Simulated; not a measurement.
Level of theory: DFT PBE, scalar-relativistic, plane waves, PAW. All cells share a 420 eV cutoff and Γ-centred k meshes spaced at most about 0.3 Å⁻¹ (about 0.25 or finer for metals, 2π included). No spin polarisation in the final relaxations.

Each of these unrelaxed guesses is relaxed in cell and atoms within its symmetry. A guess keeps its type if space group and coordination stay and the shape of the cell changes little (axis ratios within about 15 %, angles within 6°); the volume may change.

1. Zn2CdO3

```cif
data_structure
_symmetry_space_group_name_H-M 'P6/mmm'
_symmetry_Int_Tables_number 191
_cell_length_a 5.3540
_cell_length_b 5.3540
_cell_length_c 3.0989
_cell_angle_alpha 90.000
_cell_angle_beta 90.000
_cell_angle_gamma 120.000
_cell_volume 76.93
loop_
_atom_site_label
_atom_site_type_symbol
_atom_site_symmetry_multiplicity
_atom_site_Wyckoff_symbol
_atom_site_fract_x
_atom_site_fract_y
_atom_site_fract_z
_atom_site_occupancy
Zn1 Zn 2 c 0.66667 0.33333 0.00000 1
Cd1 Cd 1 a 0.00000 0.00000 0.00000 1
O1 O 3 g 0.50000 0.00000 0.50000 1
```

2. Li3SnRu

```cif
data_structure
_symmetry_space_group_name_H-M 'P-42_1m'
_symmetry_Int_Tables_number 113
_cell_length_a 5.6513
_cell_length_b 5.6513
_cell_length_c 4.0449
_cell_angle_alpha 90.000
_cell_angle_beta 90.000
_cell_angle_gamma 90.000
_cell_volume 129.18
loop_
_atom_site_label
_atom_site_type_symbol
_atom_site_symmetry_multiplicity
_atom_site_Wyckoff_symbol
_atom_site_fract_x
_atom_site_fract_y
_atom_site_fract_z
_atom_site_occupancy
Li1 Li 4 e 0.72015 0.77985 0.04905 1
Li2 Li 2 c 0.50000 0.00000 0.49210 1
Sn1 Sn 2 c 0.50000 0.00000 0.96718 1
Ru1 Ru 2 b 0.00000 0.00000 0.50000 1
```

3. AlInAsP3

```cif
data_structure
_symmetry_space_group_name_H-M 'P-6m2'
_symmetry_Int_Tables_number 187
_cell_length_a 6.1986
_cell_length_b 6.1986
_cell_length_c 3.8659
_cell_angle_alpha 90.000
_cell_angle_beta 90.000
_cell_angle_gamma 120.000
_cell_volume 128.64
loop_
_atom_site_label
_atom_site_type_symbol
_atom_site_symmetry_multiplicity
_atom_site_Wyckoff_symbol
_atom_site_fract_x
_atom_site_fract_y
_atom_site_fract_z
_atom_site_occupancy
Al1 Al 1 a 0.00000 0.00000 0.00000 1
In1 In 1 c 0.33333 0.66667 0.00000 1
P1 P 3 k 0.01297 0.50648 0.50000 1
As1 As 1 e 0.66667 0.33333 0.00000 1
```

4. Y2TaN3

```cif
data_structure
_symmetry_space_group_name_H-M 'P-3m1'
_symmetry_Int_Tables_number 164
_cell_length_a 3.5000
_cell_length_b 3.5000
_cell_length_c 8.3591
_cell_angle_alpha 90.000
_cell_angle_beta 90.000
_cell_angle_gamma 120.000
_cell_volume 88.68
loop_
_atom_site_label
_atom_site_type_symbol
_atom_site_symmetry_multiplicity
_atom_site_Wyckoff_symbol
_atom_site_fract_x
_atom_site_fract_y
_atom_site_fract_z
_atom_site_occupancy
Y1 Y 2 d 0.33333 0.66667 0.67558 1
Ta1 Ta 1 a 0.00000 0.00000 0.00000 1
N1 N 1 b 0.00000 0.00000 0.50000 1
N2 N 2 d 0.33333 0.66667 0.17809 1
```

Question: Which keep their type?

Answer: Guesses 1, 3 and 4 keep their type.

```json
{"guess": "1", "kept": "yes", "start group": "P6/mmm", "end group": "P6/mmm", "V start (Å³/atom)": "12.8", "V end": "12.1", "b/a and c/a, end over start": "1.00, 0.88", "nearest neighbours start": "Cd 20, O 4, Zn 6", "nearest neighbours end": "Cd 20, O 4, Zn 6"}
{"guess": "2", "kept": "no", "start group": "P-42_1m", "end group": "P4/nmm", "V start (Å³/atom)": "12.9", "V end": "15.7", "b/a and c/a, end over start": "-", "nearest neighbours start": "Li 1/2, Ru 12, Sn 3", "nearest neighbours end": "Li 8/9, Ru 8, Sn 9"}
{"guess": "3", "kept": "yes", "start group": "P-6m2", "end group": "P-6m2", "V start (Å³/atom)": "21.4", "V end": "22.4", "b/a and c/a, end over start": "1.00, 0.96", "nearest neighbours start": "Al 20, As 6, In 6, P 4", "nearest neighbours end": "Al 20, As 6, In 6, P 4"}
{"guess": "4", "kept": "yes", "start group": "P-3m1", "end group": "P-3m1", "V start (Å³/atom)": "14.8", "V end": "13.0", "b/a and c/a, end over start": "1.00, 1.03", "nearest neighbours start": "N 6, Ta 6, Y 6", "nearest neighbours end": "N 6, Ta 6, Y 6"}
```

Neighbours count within 15 % of an atom's shortest distance; end groups are read at 0.02 Å (0.05 Å in metals).

These runs have no spin–orbit coupling, which can matter for Ta. Cells relaxed within their symmetry can be saddle points.

In counts of neighbours, a slash parts the counts of unlike sites.

Run times: 4 of the runs behind this (PBE cell relaxation; inputs of 6 to 10 atoms) took 2.1 to 8.5 min of wall time each, on one thread of Intel Xeon at 2.5 GHz (Skylake/Cascade Lake). Launch command: `dft run input.yaml --threads 1 --pin off --max-ram 2560MiB --backend cpu --events-out ev --progress --plain --runs-dir out`. The hosts were shared, so the times are rough. The program was a development build.
